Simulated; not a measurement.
# YbZn2P2 — core-electron binding energies

Cell: an entry of the Crystallography Open Database (COD), its atoms then relaxed with PBE in this cell, repeated to a supercell; a hole's nearest image is 6.7 Å away.

Space group P-3m1 (No. 164); a = 4.0350, c = 6.7440 Å, γ = 120.00°.

```csv
site,Wyckoff,site symmetry,x,y,z
Yb1,1a,-3m.,0.0000,0.0000,0.0000
Zn4,2d,3m.,0.6667,0.3333,0.6358
P10,2d,3m.,0.6667,0.3333,0.2574
```

One atom of each set is listed; the run and its k-mesh use a cell of 15 atoms with edges of 6.99, 6.99, 6.74 Å.

Method: Kohn–Sham DFT, PBE, plane waves and PAW, scalar-relativistic, 420 eV cutoff, Γ-centred 4×4×4 k-points, Fermi–Dirac smearing 0.05 eV.

Each value is a total-energy difference between the cell with one core hole and the ground state (ΔSCF), counted from the Fermi energy. The valence electrons get no spin in the cell with the hole, so they can't polarise against the unpaired core electron; that puts absolute values high, by some tenths of an eV and in some cases by about 1 eV.

**Question.** What binding energies does the calculation give for Zn 2p, P 2p?

**Answer.** 

| line | atom | first shell | E_B (eV) | j = l + ½ / j = l − ½ (eV) |
| --- | --- | --- | --- | --- |
| Zn 2p | 4 | 4 P at 2.44–2.55 Å | 1026.4 | 1018.6 / 1042.0 |
| P 2p | 10 | 4 Zn at 2.44–2.55 Å, 3 Yb at 2.91 Å | 129.3 | 129.0 / 129.9 |

For p, d and f shells E_B is the weighted mean of the two lines, whose splitting comes from the free atom's Dirac orbitals.

Absolute PBE values can be off by an eV or more. Multiplets, satellites and widths aren't calculated.

The run behind this (15 atoms in its input) took 3.1 min of wall time on one thread of Arm Neoverse V1. The command was `dft run input.yaml --threads 1 --pin off --max-ram 2560MiB --backend cpu --events-out ev --progress --plain --runs-dir out`. The host was shared, and the program was a development build.
